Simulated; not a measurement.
## Bulk modulus against equilibrium volume per atom in crystals of space group P6_3/mmc

All results are calculated. Energy against volume at fixed shape and fractional coordinates by the named method, from the given cell, third-order Birch-Murnaghan fit where the minimum lies in the range, no spin or spin-orbit, a sheet repeats along a, b.

Settings of every row: method r2SCAN; periodic directions 3; potentials PAW; wave cutoff 500 eV; k mesh 6x6x4.

Limits: cells from prototypes or lists of computed structures, which needn't be the stable phases (all rows); cells and atoms come from relaxations with r2SCAN.

Each row is one crystal in space group P6_3/mmc (No. 194) with 4 atoms in the cell and the same ratio of atoms; x is the equilibrium volume per atom, y the bulk modulus.

| row | formula | smearing width (eV) | equilibrium volume per atom (Å³) | bulk modulus (GPa) |
| --- | --- | --- | --- | --- |
| 1 | MgS | 0 | 17.690 | 79.4 |
| 2 | ZnSe | 0.02 | 18.958 | 80.9 |
| 3 | MgSe | 0 | 20.552 | ? |
| 4 | CaSe | 0 | 26.469 | 51.5 |
| 5 | PbSe | 0.02 | 29.865 | 50.2 |
| 6 | SrTe | 0 | 38.161 | 34.7 |
| 7 | BaTe | 0 | 44.537 | 30.0 |

Question: what bulk modulus should MgSe (row 3) have?

Worked estimate. Within a structure type the bulk modulus often falls roughly as a power of the volume, so take logarithms of both. The shown rows have ln x = 2.873, 2.942, 3.276, 3.397, 3.642, 3.796 and ln y = 4.374, 4.393, 3.942, 3.916, 3.547, 3.401. The means are 3.321 and 3.929; the sums about them are S_xx = 0.6808 and S_xy = -0.7502, so the exponent is -1.1, and the standard deviation about the line is 5.6 %. Row 3 has ln x = 3.023, so ln y = 3.929 − 1.1 × (3.023 − 3.321) = 4.257 and y = 70.6 GPa.

The calculation gave 66.0 GPa. The line lies 4.6 GPa too high, within two standard deviations. The line sums up these rows, a set chosen because a line describes it; it is no law, within this structure type or beyond it.

Time and hardware: 35 timed runs behind this (r2SCAN single point; inputs of 4 atoms) took 1.6 to 8 s of wall time each (median 6.1 s), on 2 threads of various AMD EPYC, Arm Neoverse and Intel Xeon processors. Launch command: `dft run input.yaml --threads 2 --pin off --max-ram 2764MiB --backend cpu --events-out ev --progress --plain --runs-dir out`. The hosts were shared with other jobs. The program was a development build.
